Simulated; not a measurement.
# C started in the widest void in cubic perovskite BaZrO3, 41 atoms, charge 0

All numbers come from an electronic-structure code (PAW, plane waves, no spin–orbit coupling) at the single k point (¼, ¼, ¼) without its symmetry partners. The atoms were relaxed with PBEsol in a fixed cell; other functionals are single points on those atoms unless said otherwise. The valence top and gap of the host come from its small cell on a dense mesh, with the band extrema sought between the mesh points, lined up by the mean potential, PBEsol gap 3.17 eV, HSE06 gap 4.74 eV, r²SCAN gap 3.78 eV.

Relaxed structure:

```
Ba Zr O C
1.0
     8.36196    0.00000    0.00000
     0.00000    8.36196    0.00000
     0.00000    0.00000    8.36196
Ba Zr O C
8 8 24 1
Direct
  0.00421 0.00241 0.99955
  0.99777 0.99907 0.49821
  0.00492 0.50849 0.00015
  0.98694 0.51885 0.50014
  0.49689 0.00324 0.99867
  0.51790 0.98997 0.50047
  0.49663 0.50929 0.99877
  0.51262 0.52049 0.49869
  0.24967 0.25569 0.23968
  0.24944 0.25541 0.75915
  0.25077 0.75479 0.24641
  0.25080 0.75464 0.75245
  0.75068 0.25645 0.25010
  0.75078 0.25638 0.74893
  0.75101 0.75647 0.24572
  0.75123 0.75640 0.75314
  0.21399 0.25194 0.99947
  0.28125 0.18571 0.49911
  0.26853 0.77249 0.99970
  0.23974 0.74461 0.49952
  0.77307 0.25967 0.99947
  0.72341 0.25300 0.49945
  0.73564 0.75442 0.99942
  0.75968 0.76040 0.49946
  0.99960 0.25974 0.28091
  0.99981 0.25121 0.71802
  0.99849 0.74902 0.23857
  0.99872 0.75751 0.76033
  0.49754 0.25173 0.22923
  0.49767 0.25954 0.76855
  0.50193 0.76192 0.26444
  0.50206 0.75400 0.73429
  0.23619 0.00328 0.23894
  0.24777 0.00325 0.76094
  0.25595 0.51194 0.21003
  0.24892 0.51211 0.79015
  0.75450 0.00617 0.24989
  0.74616 0.00601 0.74985
  0.74354 0.50671 0.25698
  0.75139 0.50654 0.74211
  0.24446 0.33391 0.49955
```

Chemical potentials μ are those of reference phases of the elements at zero temperature by the same functional (the usual solids, diamond for C, grey Sn, and the molecules H2, N2, O2, F2, Cl2, Br2 and S8).

```csv
functional,E(defect) − E(host) − Σ nμ + q·E_VBM (eV),monopole (eV),alignment (eV),formation energy at E_F = VBM (eV),moment (μB),"wall time, shared host"
PBEsol,5.45,0.00,0.00,5.45,0 (no spin),15 s on NVIDIA GB300 (relaxation)
```

(1) Estimate the formation energy and moment that HSE06 gives on these atoms.

HSE06 one-electron levels near the gap (the ten most localised at most), from the host's valence top:

| level (eV) | spin | filling | atoms sharing it | element of the atom with most weight |
| --- | --- | --- | --- | --- |
| -0.26 | both | 2.00 | 16.6 | spread |
| -0.24 | both | 2.00 | 16.1 | spread |
| -0.21 | both | 2.00 | 13.8 | spread |
| -0.12 | both | 2.00 | 18.9 | spread |
| -0.04 | both | 2.00 | 17.3 | spread |
| 0.12 | both | 2.00 | 7.1 | O |
| 1.90 | both | 2.00 | 4.7 | C |
| 3.97 | both | 0.00 | 3.4 | C |

r²SCAN one-electron levels near the gap (the ten most localised at most), from the host's valence top:

```
level (eV)  spin  filling  atoms sharing it  element of the atom with most weight
     -0.23  both     2.00              14.5                                spread
     -0.21  both     2.00              19.0                                spread
     -0.18  both     2.00              12.6                                spread
     -0.10  both     2.00              18.8                                spread
     -0.02  both     2.00              17.3                                spread
      0.17  both     2.00               6.7                                     O
      1.79  both     2.00               4.9                                     C
      2.79  both     0.00               3.2                                     C
```

All elements are taken at their own reference at once; growth conditions shift these energies, within the limits that competing phases set.

The ideal cubic host may itself distort, and that gain is in these energies.

One k point and a cell of this size can leave errors of several tenths of an eV in such numbers.

## Answers

(1) 5.92 eV at E_F = VBM, moment 0 (no spin). r²SCAN gives 5.89 eV.
